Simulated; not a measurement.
## H started on a N site in rocksalt YN, 64 atoms, charge 0

Computed with DFT, PBEsol, PAW, plane waves.

Command:

```sh
dft run in.yaml --threads 8 --pin off --max-ram 118750MiB --runs-dir r --events-out ev --progress --plain --backend cuda --devices 0, --max-vram 170GiB
```

The input less its lattice and atoms (starting moments on atoms near the defect: 2 μB in all):

```yaml
crystal:
  symmetry: { detect: false }
kpoints:
  mp_grid: { grid: [1, 1, 1], shift: [0.25, 0.25, 0.25] }
hamiltonian:
  xc: pbesol
magnetization:
  spin_polarized: true
scf:
  occupations: { method: fermi_dirac, width: 0.01 }
relax:
  f_tol: 0.03
  max_steps: 80
  escape_saddle: false
  adjacent_minimum: "off"
output:
  forces: true
  eigenvalues: true
  populations: true
```

Start:

```
N H Y
1.0
     9.71290    0.00000    0.00000
     0.00000    9.71290    0.00000
     0.00000    0.00000    9.71290
N H Y
31 1 32
Direct
  0.24876 0.00063 0.00061
  0.24971 0.99872 0.50063
  0.24997 0.49944 0.00012
  0.75290 0.00027 0.99922
  0.75239 0.00186 0.49989
  0.74612 0.49944 0.99973
  0.75007 0.50031 0.50031
  0.99606 0.24941 0.00260
  0.00245 0.25060 0.50038
  0.00232 0.75126 0.00210
  0.00159 0.74913 0.49856
  0.50079 0.25348 0.00008
  0.49988 0.25020 0.50053
  0.49889 0.75413 0.99975
  0.50114 0.75138 0.49897
  0.00009 0.00294 0.24992
  0.00291 0.00315 0.74796
  0.99804 0.49911 0.25305
  0.99420 0.49895 0.74743
  0.50205 0.99791 0.25205
  0.50045 0.99948 0.75242
  0.49956 0.49847 0.25083
  0.49808 0.49908 0.74939
  0.25474 0.25179 0.24807
  0.25049 0.24968 0.74968
  0.24827 0.75021 0.24763
  0.25306 0.75045 0.75051
  0.74670 0.25064 0.25022
  0.74777 0.24862 0.75357
  0.75027 0.75104 0.25076
  0.75030 0.74620 0.74753
  0.25006 0.49896 0.50180
  0.00178 0.99625 0.00232
  0.99919 0.00150 0.49838
  0.00378 0.49999 0.00052
  0.00112 0.49971 0.49786
  0.49721 0.99925 0.00092
  0.49984 0.99712 0.49943
  0.49757 0.49981 0.00091
  0.50078 0.50093 0.50213
  0.24827 0.24703 0.00032
  0.24956 0.25199 0.50047
  0.25245 0.75109 0.99736
  0.25228 0.74669 0.49996
  0.74955 0.24641 0.00058
  0.75025 0.25117 0.49875
  0.74541 0.74673 0.99671
  0.74901 0.75210 0.50011
  0.25340 0.99900 0.25190
  0.24905 0.00158 0.75105
  0.24943 0.49442 0.25027
  0.24893 0.50008 0.75221
  0.75052 0.99993 0.25149
  0.74553 0.99864 0.75140
  0.74755 0.50157 0.24980
  0.74978 0.50157 0.75044
  0.00144 0.25170 0.25263
  0.99744 0.25027 0.75015
  0.99571 0.74932 0.24960
  0.99797 0.75039 0.74724
  0.50127 0.24799 0.25240
  0.50053 0.25131 0.74783
  0.50127 0.74873 0.25005
  0.49989 0.74785 0.74863
```

Steps:

```tsv
step	energy less the first (eV)	largest force component (eV/Å)
start	0.000	2.355
1	-0.861	1.381
2	-1.224	0.102
3	-1.230	0.030
```

A structure on the way, about -0.86 eV from the start:

```xyz
64
Lattice="9.7129 0.0000 0.0000 0.0000 9.7129 0.0000 0.0000 0.0000 9.7129" Properties=species:S:1:pos:R:3 pbc="T T T"
N     2.4296    0.0068    0.0004
N     2.4384    9.7072    4.8505
N     2.4121    4.8526    9.7084
N     7.2900    9.7127    9.7050
N     7.2957    0.0016    4.8534
N     7.2574    4.8794    9.7124
N     7.2752    4.8543    4.8560
N     9.7074    2.4381    0.0151
N     0.0243    2.4468    4.8619
N     0.0135    7.2834    0.0032
N     0.0326    7.2532    4.8552
N     4.8487    2.4396    0.0047
N     4.8319    2.4611    4.8632
N     4.8561    7.3008    9.7089
N     4.8528    7.2830    4.8444
N     9.7110    0.0152    2.4367
N     0.0223    0.0056    7.2719
N     0.0072    4.8577    2.4520
N     0.0069    4.8544    7.2540
N     4.8538    9.7043    2.4478
N     4.8681    9.7040    7.2951
N     4.8288    4.8607    2.4612
N     4.8301    4.8472    7.2628
N     2.4539    2.4529    2.4370
N     2.4255    2.4559    7.2585
N     2.4353    7.2612    2.4556
N     2.4294    7.2637    7.2774
N     7.2708    2.4257    2.4457
N     7.2724    2.4219    7.2915
N     7.2865    7.2781    2.4397
N     7.2817    7.2667    7.2777
H     2.4285    4.8479    4.8686
Y     9.7031    9.6954    0.0114
Y     0.0046    0.0064    4.8560
Y     9.6984    4.8497    0.0072
Y     9.5368    4.8545    4.8438
Y     4.8545    9.7117    9.7107
Y     4.8550    9.7068    4.8646
Y     4.8503    4.8217    0.0052
Y     5.0222    4.8593    4.8664
Y     2.4249    2.4106    0.0054
Y     2.4241    2.2574    4.8640
Y     2.4300    7.2918    0.0082
Y     2.4300    7.4484    4.8562
Y     7.2818    2.4211    0.0026
Y     7.2799    2.4271    4.8520
Y     7.2768    7.2791    9.7112
Y     7.2872    7.2875    4.8588
Y     2.4220    9.6928    2.4362
Y     2.4218    0.0058    7.2726
Y     2.4305    4.8399    2.2642
Y     2.4330    4.8561    7.4494
Y     7.2855    9.7095    2.4215
Y     7.2749    0.0156    7.2973
Y     7.2750    4.8415    2.4174
Y     7.2963    4.8536    7.2933
Y     9.7077    2.4275    2.4253
Y     9.6858    2.4105    7.2977
Y     9.7110    7.2850    2.4158
Y     9.7002    7.2960    7.2747
Y     4.8715    2.4264    2.4279
Y     4.8637    2.4243    7.2955
Y     4.8571    7.2852    2.4195
Y     4.8340    7.2778    7.2767
```

End:

```xyz
64
Lattice="9.7129 0.0000 0.0000 0.0000 9.7129 0.0000 0.0000 0.0000 9.7129" Properties=species:S:1:pos:R:3 pbc="T T T"
N     2.4258    9.7122    0.0025
N     2.4250    9.7109    4.8591
N     2.4261    4.8549    0.0014
N     7.2840    9.7124    0.0021
N     7.2826    9.7111    4.8591
N     7.2828    4.8554    0.0022
N     7.2817    4.8539    4.8589
N     0.0012    2.4316    0.0059
N     0.0068    2.4352    4.8667
N     0.0050    7.2797    0.0025
N     0.0286    7.2548    4.8581
N     4.8508    2.4337    0.0019
N     4.8274    2.4568    4.8584
N     4.8531    7.2838    9.7110
N     4.8493    7.2783    4.8500
N     0.0014    0.0033    2.4334
N     0.0039    9.7121    7.2817
N     0.0056    4.8649    2.4351
N     0.0255    4.8551    7.2585
N     4.8497    9.7124    2.4364
N     4.8522    9.7087    7.2845
N     4.8273    4.8558    2.4568
N     4.8475    4.8460    7.2802
N     2.4361    2.4333    2.4343
N     2.4268    2.4537    7.2580
N     2.4278    7.2555    2.4577
N     2.4180    7.2770    7.2803
N     7.2884    2.4292    2.4328
N     7.2847    2.4301    7.2824
N     7.2849    7.2777    2.4356
N     7.2815    7.2790    7.2849
H     2.4260    4.8549    4.8597
Y     9.7040    9.7084    9.7128
Y     9.6887    0.0012    4.8543
Y     9.6872    4.8506    0.0052
Y     9.5958    4.8552    4.8590
Y     4.8600    9.7112    0.0021
Y     4.8765    9.7069    4.8604
Y     4.8770    4.8556    9.7105
Y     4.9682    4.8530    4.8570
Y     2.4231    2.4023    0.0047
Y     2.4274    2.3123    4.8594
Y     2.4279    7.3057    9.7110
Y     2.4240    7.3962    4.8564
Y     7.2809    2.4193    0.0000
Y     7.2851    2.4041    4.8546
Y     7.2836    7.2892    0.0023
Y     7.2790    7.3051    4.8604
Y     2.4229    0.0011    2.4073
Y     2.4280    9.7077    7.3073
Y     2.4272    4.8561    2.3136
Y     2.4249    4.8527    7.4015
Y     7.2805    9.7092    2.4229
Y     7.2843    0.0000    7.2917
Y     7.2857    4.8510    2.4066
Y     7.2797    4.8576    7.3078
Y     0.0044    2.4330    2.4354
Y     9.7095    2.4253    7.2837
Y     9.7104    7.2789    2.4293
Y     0.0001    7.2836    7.2858
Y     4.8513    2.4256    2.4288
Y     4.8541    2.4293    7.2854
Y     4.8539    7.2824    2.4317
Y     4.8460    7.2752    7.2782
```

Self-consistency was reached.

Time: 6.5 s of wall time on one NVIDIA GB200 with 8 processor threads, on a host shared with other runs; peak host memory 2 GiB.

How much energy did the relaxation gain, and which atom moved most?

1.23 eV in 3 steps, from a start with small random displacements; atom 44 (Y) moved 0.15 Å, the median atom 0.03 Å (drift of the whole cell removed).

The moment started at 2 μB and ended at 0.0 μB; no other spin state is shown. The program warned that the state may not be the lowest. The one k point has no symmetry partners, which can distort the end along one axis.
